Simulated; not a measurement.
# TePb₃: from a trial structure to a relaxed crystal

All numbers below come from DFT PBE, scalar-relativistic, plane waves, PAW. Cutoff 420 eV, Γ-centred k mesh, Gaussian smearing, no spin polarisation in the final step.

The start puts TePb₃ on the BiF3 (D0_3) structure type (Fm-3m, No. 225), with Te in place of Bi, Pb in place of F, at a guessed volume.

```xyz
4
Lattice="0.0000 4.1535 4.1535 4.1535 0.0000 4.1535 4.1535 4.1535 0.0000" Properties=species:S:1:pos:R:3 pbc="T T T"
Te    0.0000    0.0000    0.0000
Pb    4.1535    4.1535    4.1535
Pb    2.0767    2.0767    2.0767
Pb    6.2302    6.2302    6.2302
```

Cell and atoms relax at zero pressure; the relaxation can't lower the symmetry of the start.

Energies over the elements count from the elements' standard structures at the same level, with no empirical corrections.

Q: Which crystal results?

A: It keeps Fm-3m (No. 225). The result has the BiF3 (D0_3) structure. Conventional cell: a = 7.965 Å. Around Te lie 8 Pb at 3.45 Å and 6 Pb at 3.98 Å; Pb on Wyckoff site b (1 atom of the primitive cell) is coordinated by 8 Pb at 3.45 Å and 6 Te at 3.98 Å; Pb on Wyckoff site c (2 atoms of the primitive cell) is coordinated by 4 Pb at 3.45 Å, 4 Te at 3.45 Å and 6 Pb at 3.98 Å.

Space group Fm-3m (No. 225). a = 7.965 Å, b = 7.965 Å, c = 7.965 Å, α = 90.00°, β = 90.00°, γ = 90.00°
```tsv
atom	site	symmetry	x	y	z
Te	4a	m-3m	0.0000	0.0000	0.0000
Pb	4b	m-3m	0.5000	0.0000	0.0000
Pb	8c	-43m	0.2500	0.7500	0.7500
```

Q: What are its volume, energy, density and gap?

A: The volume per atom is 31.59 Å³ and the density is 9.85 g/cm³. The energy over the elements is 0.02 eV/atom. The gap on the 10×10×10 mesh is 0 eV (a metal).

The final run used a 10×10×10 mesh on its 4-atom cell and 0.10 eV smearing. For metals, differences of a few meV/atom aren't resolved. Spin–orbit coupling is left out. A structure relaxed within its symmetry needn't be a true minimum.

Cost: 3 runs of about 1.3 core-minutes in all, on Intel Xeon 6975P-C (Granite Rapids) (shared hosts).